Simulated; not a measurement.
# LiGd and its competing phases

Theory: DFT PBE, scalar-relativistic, plane waves, PAW. All cells share a 420 eV cutoff and Γ-centred k meshes spaced at most about 0.3 Å⁻¹ (about 0.25 or finer for metals, 2π included). Spin is collinear.

Formation energies are uncorrected and refer to the elements' standard structures at the same level.

All energies are static (0 K, no zero-point motion). The 4f shell of Gd is treated without a Hubbard U, which places its levels poorly. Another magnetic order may lie lower.

The only competitors are the elements: no database compound of this system was among the rivals.

The candidate was reached from: LuZn type (Pm-3m).

```
CELL_PARAMETERS angstrom
3.74991 0.00000 0.00000
0.00000 3.74991 0.00000
0.00000 0.00000 3.74991
ATOMIC_POSITIONS crystal
Li 0.50000 0.50000 0.50000
Gd 0.00000 0.00000 0.00000
```

**Question.** Is it stable, and against what?

**Answer.** Not stable. Its formation energy is 0.134 eV/atom. The lowest competing mixture at this composition is this:

| phase | space group | source | share of atoms | ΔE_f (eV/atom) |
| --- | --- | --- | --- | --- |
| Li | - | element | 0.5000 | -0.0036 |
| Gd | - | element | 0.5000 | 0.000 |

The lowest database cell of Li (-0.0036) lies slightly below the reference, hence the non-zero entry.

The mixture lies at -0.002 eV/atom, and the candidate lies 136 meV/atom above it (135 meV/atom from unrounded values). The candidate matches no cell in the subsets of the Crystallography Open Database and the Materials Project at hand. It is metastable at best. Whether it is a true minimum wasn't tested by phonons. It has the caesium chloride type. It carries parallel moments up to 7.2 μB.
